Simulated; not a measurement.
Level of theory: DFT PBE, scalar-relativistic, plane waves, PAW. All cells share a 420 eV cutoff and Γ-centred k meshes spaced at most about 0.3 Å⁻¹ (about 0.25 or finer for metals, 2π included). No spin polarisation.

Each guess is relaxed in cell and atoms at zero pressure, on a coarse mesh first where it starts far from rest and then on a converged one. The steps can't lower the symmetry of the start, but it can rise. Energies are static (0 K, no zero-point motion).

Two unrelaxed guesses for Sn₂Sb₂Te:

A.

Space group P6/mmm (No. 191). a = 5.015 Å, b = 5.015 Å, c = 7.627 Å, α = 90.00°, β = 90.00°, γ = 120.00°
```tsv
atom	site	symmetry	x	y	z
Sn	2e	6mm	0.0000	0.0000	0.6997
Sb	2d	-6m2	0.3333	0.6667	0.5000
Te	1a	6/mmm	0.0000	0.0000	0.0000
```

B.

Space group P6/mmm (No. 191). a = 5.821 Å, b = 5.821 Å, c = 5.263 Å, α = 90.00°, β = 90.00°, γ = 120.00°
```
atom  site  symmetry       x       y       z
  Sn    2d      -6m2  0.3333  0.6667  0.5000
  Sb    2c      -6m2  0.3333  0.6667  0.0000
  Te    1b     6/mmm  0.0000  0.0000  0.5000
```

Task: Where do they end, and which end is lower?

Result: B ends lower, by 211 meV/atom. A: P6/mmm at 33.2 Å³/atom → P6/mmm at 42.4 Å³/atom; B: P6/mmm at 30.9 Å³/atom → P6/mmm at 32.6 Å³/atom. Counting Sb or Te atoms around Sn (for each partner element, those within 1.25 times its shortest distance or 1.15 times the sum of covalent radii, where it is the nearest in units of that sum or under 1.3; a plus sign parts groups by distance over the sum of covalent radii), the end of A has Sn 1+6 and the end of B has Sn 5. The end of A holds Sb–Sb nets (shortest 3.03 Å); in the end of B the shortest Sb–Sb distance is 3.18 Å, near bonding range too. End of A. Conventional cell: a = 5.241 Å, c = 8.915 Å. Sn has 1 Te at 2.79 Å, 1 Sn at 3.33 Å and 6 Sb at 3.45 Å; Sb has 3 Sb at 3.03 Å and 6 Sn at 3.45 Å; Te has 2 Sn at 2.79 Å. End of B. Conventional cell: a = 5.501 Å, c = 6.221 Å. Sn has 2 Sb at 3.11 Å, 3 Sn at 3.18 Å and 3 Te at 3.18 Å; around Sb lie 2 Sn at 3.11 Å and 3 Sb at 3.18 Å; Te has 6 Sn at 3.18 Å.

Ends held by symmetry can be saddle points. Neither end is the lowest form computed: that has space group Fmm2 (No. 42) and lies 64 meV/atom below the better end. Even the lowest of the cells shown lies +0.09 eV/atom against the elements. Spin–orbit coupling, which can matter for Sb and Te, is left out. Some types were kept out of the candidates beforehand, so the set may lack a known form.
